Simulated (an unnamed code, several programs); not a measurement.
Cd2SeS, ordered on the rocksalt lattice (R-3m) with 4 atoms a cell, relaxed with PBE in the unnamed code (plane waves, PAW): the symmetry is R-3m (No. 166, trigonal); a = 3.970 Å, c = 19.486 Å in the conventional setting, 22.16 Å³ an atom. Around S lie 6 Cd at 2.77 Å; around Se lie 6 Cd at 2.85 Å; around Cd lie 3 S at 2.77 Å and 3 Se at 2.85 Å. The cell was then scaled with its shape and fractional coordinates held, which makes it stiffer than a relaxed compression. (Calculated; spin-unpolarised; the phase may be known or hypothetical.)

```
V (Å³/atom)  E (meV/atom)
     20.832         18.34
     21.497          4.29
     22.162          0.00
     23.492         14.68
```

(1) Pass a cubic E = c₀ + c₁u + c₂u² + c₃u³, with u = V − 21.996 Å³, through these points.

(2) Where is the minimum, and what bulk modulus follows?

(3) Predict the energy and the pressure at the withheld volume, 22.827 Å³.

Results:

(1) c₀ = 0.24, c₁ = -3.036, c₂ = 9.758, c₃ = -0.8529 (meV and Å³).

(2) dE/du = 0 at u = +0.159, so V₀ = 22.15 Å³. B = V₀ d²E/dV² = 22.15 × (2c₂ + 6c₃u) = 22.15 × 18.703 = 414 meV/Å³, and 1 meV/Å³ is 0.16022 GPa: 66 GPa. A third-order Birch-Murnaghan fit to all five points gives 22.16 Å³ and 66 GPa.

(3) With u = +0.831: E ≈ 3.97 meV and P = −dE/dV ≈ -1.83 GPa. The run gives 3.90 meV and, from its stress, -1.82 GPa.

Run times: 5 of the runs behind this (PBE single point; inputs of 4 atoms) took 2.5 to 2.7 s of wall time each (median 2.6 s), on 2 threads of Arm Neoverse V1. Launch command: `dft run input.yaml --threads 2 --pin off --max-ram 2764MiB --backend cpu --events-out ev --progress --plain --runs-dir out`. The hosts were shared with other jobs. The unnamed code was a development build.
